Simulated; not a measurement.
The system is AlCu.

```
Al Cu
1.0
     0.00000    2.25677    2.25677
     2.25677    0.00000    2.25677
     2.25677    2.25677    0.00000
Al Cu
1 1
Direct
  0.75000 0.75000 0.75000
  0.00000 0.00000 0.00000
```

The cell was built by a generator and needn't be a form met in nature.

Base run:

- Program: an electronic-structure code
- Functional: LDA
- Potentials or basis: built-in PAW
- Cutoff: 420 eV (not typed: the program's choice for these potentials)
- k mesh: 10 × 10 × 10
- Occupations: fermi-dirac, width 0.05 eV
- Spin: no spin polarisation

Its results: band gap on the k mesh none (metal or under the smearing width); pressure 102.2 GPa.

Task: The run is repeated on the same cell with these changes: hubbard terms from none to Cu d U = 3 eV; hubbard projectors from none to ortho-atomic (the default). What comes out?

Result: Band gap on the k mesh none (metal or under the smearing width); pressure 101.6 GPa.

Caveats: the pressure on the cell as given is tens of GPa; the PAW data sets come from PBE, with cores solved anew for the run's functional, which leaves a small shift of forces and pressure; U without spin polarisation on a metal has little footing (some runs); the U is typed as a test and isn't derived for this compound (some runs).

Of two timed runs behind this (inputs of 2 atoms), the shorter needed 2.3 s of wall time and the longer 2.8 s, on 2 threads of Arm Neoverse V2. Launch command: `dft run input.yaml --threads 2 --pin off --max-ram 5632MiB --backend cpu --events-out ev --progress --plain --runs-dir out`. The hosts were shared with other jobs. The program was a development build.
